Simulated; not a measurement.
# LuN (rocksalt): exact exchange against the cheap answer

One table from this session's results is given with a row withheld; the runs are named, their logs left out.

Computed with an electronic-structure code (DFT at several levels, plane waves, PAW, unless a step's input says otherwise).

## Starting point

The structure is cubic, space group Fm-3m (No. 225). The conventional cell has a = 4.766 Å, b = 4.766 Å, c = 4.766 Å, α = 90.00°, β = 90.00°, γ = 90.00°. Around Lu (site symmetry m-3m) lie 6 N at 2.38 Å. N (site symmetry m-3m) is surrounded by 6 Lu at 2.38 Å.

Coordinates:

```
Lu N
1.0
     0.00000    2.38300    2.38300
     2.38300    0.00000    2.38300
     2.38300    2.38300    0.00000
Lu N
1 1
Direct
  0.50000 0.50000 0.50000
  0.00000 0.00000 0.00000
```

An earlier run on this cell at PBE gave -0.50 GPa at 13.532 Å³/atom (8×8×8 mesh), no gap.

All runs below keep this geometry.

Levels to run, all on a 6×6×6 mesh: PBE; HSE06 form (fraction 0.4); HSE06; CAM-B3LYP; r²SCAN0 form (fraction 0.15). Hardware: 4 threads of Arm Neoverse V2, shared host.

Set-up of the first run:

input.yaml reads:

```yaml
crystal:
  lattice:
    - [0.0, 2.3829990674, 2.3829990674]
    - [2.3829990674, 0.0, 2.3829990674]
    - [2.3829990674, 2.3829990674, 0.0]
  atoms:
    - { symbol: Lu, position: [0.5, 0.5, 0.5] }
    - { symbol: "N", position: [0.0, 0.0, 0.0] }
basis:
  ecutwfc: 420
  ecutrho_ratio: 4
kpoints:
  mp_grid: { grid: [6, 6, 6] }
hamiltonian:
  xc: pbe
scf:
  occupations: { method: gaussian, width: 0.05 }
output:
  forces: true
  stress: true
  eigenvalues: true
  populations: true
  hubbard: { sites: [{ species: Lu, l: f }] }
  write_density: true
  write_potential: true
  elf: true
  volumetric_format: npy
```

Run with:

```
> dft run input.yaml --threads 4 --pin off --max-ram 6144MiB --backend cpu --events-out ev --progress --plain --runs-dir out
```

Among the steps run: PBE; HSE06 form (fraction 0.4); HSE06; CAM-B3LYP; r²SCAN0 form (fraction 0.15).

One of the session's tables, all rows but one given; the rest of the session is left out.

| level | gap on the mesh (eV) | pressure (GPa) |
| --- | --- | --- |
| PBE | metal | -0.6 |
| HSE06 form (fraction 0.4) | ? | ? |
| HSE06 | 0.91 | -0.9 |
| CAM-B3LYP | 3.64 | 0.6 |
| r²SCAN0 form (fraction 0.15) | 1.21 | -2.5 |

Q: Estimate the row for HSE06 form (fraction 0.4) from the others.

As computed: gap on the mesh (eV): 1.57; pressure (GPa): -1.6.

To keep in mind: «metal» means no gap on the mesh; bands that overlap can still move apart without opening one. Gaps are over this coarse mesh alone, and total energies of different levels can't be compared. The program warned that the SCF threshold is loose for the stress of this hybrid run. Warnings in the runs' records: stress scf threshold loose, stress exchange threshold loose.

Run times: 6 timed runs behind this (inputs of 2 atoms) took 0.42 to 12 s of wall time each (median 9.7 s), on 4 threads of Arm Neoverse V2. Among them: PBE single point (2 runs), 0.42 to 0.45 s each; HSE06 single point, 9.5 s; CAM-B3LYP single point, 12 s. Each time covers all that its run computed. The machines were shared with other jobs. The program was a development build.
